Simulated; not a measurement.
Start of a relaxation of Al₂B₃Sb₅:

```yaml
crystal:
  lattice:
    - [-1.93484, 1.93484, 13.68139]
    - [1.93484, -1.93484, 13.68139]
    - [1.93484, 1.93484, -13.68139]
  atoms:
    - { symbol: Al, position: [0.85000, 0.35000, 0.50000] }
    - { symbol: Al, position: [0.65000, 0.15000, 0.50000] }
    - { symbol: B, position: [0.25000, 0.75000, 0.50000] }
    - { symbol: B, position: [0.45000, 0.95000, 0.50000] }
    - { symbol: B, position: [0.05000, 0.55000, 0.50000] }
    - { symbol: Sb, position: [0.70000, 0.70000, 0.00000] }
    - { symbol: Sb, position: [0.30000, 0.30000, 0.00000] }
    - { symbol: Sb, position: [0.90000, 0.90000, 0.00000] }
    - { symbol: Sb, position: [0.50000, 0.50000, 0.00000] }
    - { symbol: Sb, position: [0.10000, 0.10000, 0.00000] }
```

These are results of an electronic-structure code, DFT PBE, scalar-relativistic, plane waves, PAW, not measurements. Cutoff 420 eV, Gaussian smearing, Γ-centred meshes. Cell and atoms relax first on a coarse mesh and then on a converged one. In between, the cell is made exact in the group found at 0.06 Å. The steps can't lower the symmetry of their start. No spin polarisation.

A guess keeps its type if space group and coordination stay and the shape of the cell changes little (axis ratios within about 15 %, angles within 6°); the volume may change.

Q: Will the relaxed cell still be of the starting type?

A: It keeps its type. The symmetry stays I-4m2 (No. 119). The volume per atom grows by 11.0 %, from 20.5 to 22.7 Å³. The shortest distance goes from 2.37 Å (Al–Sb and B–Sb) to 2.35 Å (B–Sb). The ratio c/a of the conventional cell changes by a factor of 1.04. Counting neighbours within 15 % of an atom's shortest distance, the start has Al 4, B 4, Sb 4 and the end Al 4, B 4, Sb 4.

Formation energies are uncorrected and refer to the elements' standard structures at the same level.

Q: At what energy does it end?

A: +0.315 eV/atom. A positive value: parting into the elements would lower its energy.

The last run used a 12×12×12 mesh for its 10-atom cell and Gaussian smearing of 0.01 eV. Spin–orbit coupling, which can matter for Sb, is left out. A structure relaxed within its symmetry needn't be a true minimum.

Wall-clock times with 10 atoms in the input, where recorded: PBE single point, 9.3 s; PBE cell relaxation (2 runs), 69 s to 4.2 min each. They ran on 4 threads of Arm Neoverse V1. Launch command: `dft run input.yaml --threads 4 --pin off --max-ram 8192MiB --backend cpu --events-out ev --progress --plain --runs-dir out`. Each time covers all that its run computed. The hosts were shared with other jobs. The program was a development build.
